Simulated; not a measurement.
# InGaP2: the band gap up the ladder of functionals

One table from this session's results is given with a row withheld; the runs are named, their logs left out.

The runs shown are made with an electronic-structure code. PAW datasets, plane waves. No spin polarisation. The prototype was imposed, so other structures may be more stable.

## Starting point

The cell was relaxed beforehand with r2SCAN.

The symmetry is P-4m2 (No. 115, tetragonal); conventional cell a = 4.005 Å, c = 11.425 Å, 22.91 Å³ an atom. Around Ga lie 4 P at 2.39–2.40 Å; around P lie 4 Ga at 2.40 Å; around P lie 2 Ga at 2.39 Å and 2 In at 2.53 Å; around In lie 4 P at 2.53 Å; around P lie 4 In at 2.53 Å.

As a file:

```cif
data_structure
_symmetry_space_group_name_H-M 'P 1'
_symmetry_Int_Tables_number 1
_cell_length_a 4.0052
_cell_length_b 4.0052
_cell_length_c 11.4248
_cell_angle_alpha 90.000
_cell_angle_beta 90.000
_cell_angle_gamma 90.000
_cell_volume 183.28
loop_
_atom_site_label
_atom_site_type_symbol
_atom_site_fract_x
_atom_site_fract_y
_atom_site_fract_z
_atom_site_occupancy
Ga1 Ga 0.50000 0.00000 0.88466 1
P1 P 0.50000 0.50000 0.00000 1
Ga2 Ga 0.00000 0.50000 0.11534 1
P2 P 0.00000 0.00000 0.22953 1
In1 In 0.50000 0.00000 0.36533 1
P3 P 0.50000 0.50000 0.50000 1
In2 In 0.00000 0.50000 0.63467 1
P4 P 0.00000 0.00000 0.77047 1
```

The first run:

Contents of input.yaml:

```yaml
crystal:
  lattice:
    - [4.0052453623, 0.0, 0.0]
    - [0.0, 4.0052453623, 0.0]
    - [0.0, 0.0, 11.4248222303]
  atoms:
    - { symbol: Ga, position: [0.5, 0.0, 0.8846562317] }
    - { symbol: P, position: [0.5, 0.5, 0.0] }
    - { symbol: Ga, position: [0.0, 0.5, 0.1153437683] }
    - { symbol: P, position: [0.0, 0.0, 0.2295286117] }
    - { symbol: In, position: [0.5, 0.0, 0.365329283] }
    - { symbol: P, position: [0.5, 0.5, 0.5] }
    - { symbol: In, position: [0.0, 0.5, 0.634670717] }
    - { symbol: P, position: [0.0, 0.0, 0.7704713883] }
kpoints:
  mp_grid: { grid: [6, 6, 2] }
  band_path:
    path:
      - [[0.0, 0.0, 0.0], [-4.039211457956e-51, 0.5, 1.968616778888e-68], [0.5, 0.5, 1.933740742141e-34], [0.0, 0.0, 0.0], [3.536237113386e-52, -2.4090577398e-86, 0.5], [3.536237113386e-52, 0.5, 0.5], [0.5, 0.5, 0.5], [3.536237113386e-52, -2.4090577398e-86, 0.5]]
      - [[-4.039211457956e-51, 0.5, 1.968616778888e-68], [3.536237113386e-52, 0.5, 0.5]]
      - [[0.5, 0.5, 1.933740742141e-34], [0.5, 0.5, 0.5]]
    npoints: 10
hamiltonian:
  xc: pbe
scf:
  occupations: { method: fermi_dirac, width: 0.02 }
  n_extra_bands: 6
output:
  forces: true
  stress: true
  eigenvalues: true
  write_density: true
  write_potential: true
  elf: true
  volumetric_format: npy
```

On the command line:

```sh
$ dft run input.yaml --threads 4 --pin off --max-ram 6451MiB --backend cpu --events-out ev --progress --plain --runs-dir out
```

Among the steps run: Band structure with PBE; r2SCAN; Single point with HSE06; PBE+SOC; PBE0.

One table of the session follows, with a row left open; its other results are not shown here.

| level | gap (eV) |
| --- | --- |
| PBE | 0.98 |
| r2SCAN | ? |
| HSE06 | 1.84 |
| PBE+SOC | 0.95 |
| PBE0 | 2.48 |

Q: Estimate the row for r2SCAN from the others.

As computed: gap (eV): 1.43. In the column «gap (eV)» it lies between PBE (0.98) and HSE06 (1.84).

Meshes: PBE 6×6×2, r2SCAN 6×6×2, HSE06 4×4×2, PBE+SOC 6×6×2, PBE0 4×4×2

The gap runs from 0.95 eV (PBE+SOC) to 2.48 eV (PBE0). PBE reaches 53 % of the HSE06 value, and r2SCAN 78 %. PBE0 lies 0.64 eV above HSE06, which differs from it by screening the long-range exchange.

Caveats from the session: Warnings in the runs' records: stress scf threshold loose, stress exchange threshold loose.

Time and hardware: 5 timed runs behind this (inputs of 8 atoms) needed 10 s to 1.9 min of wall time each (median 41 s), on 4 threads of Arm Neoverse V2. Among them: r2SCAN single point, 10 s; PBE band structure, 14 s; HSE06 single point, 92 s; PBE0 single point, 1.9 min. This isn't a like-for-like benchmark. The hosts were shared with other jobs. The program was a development build.
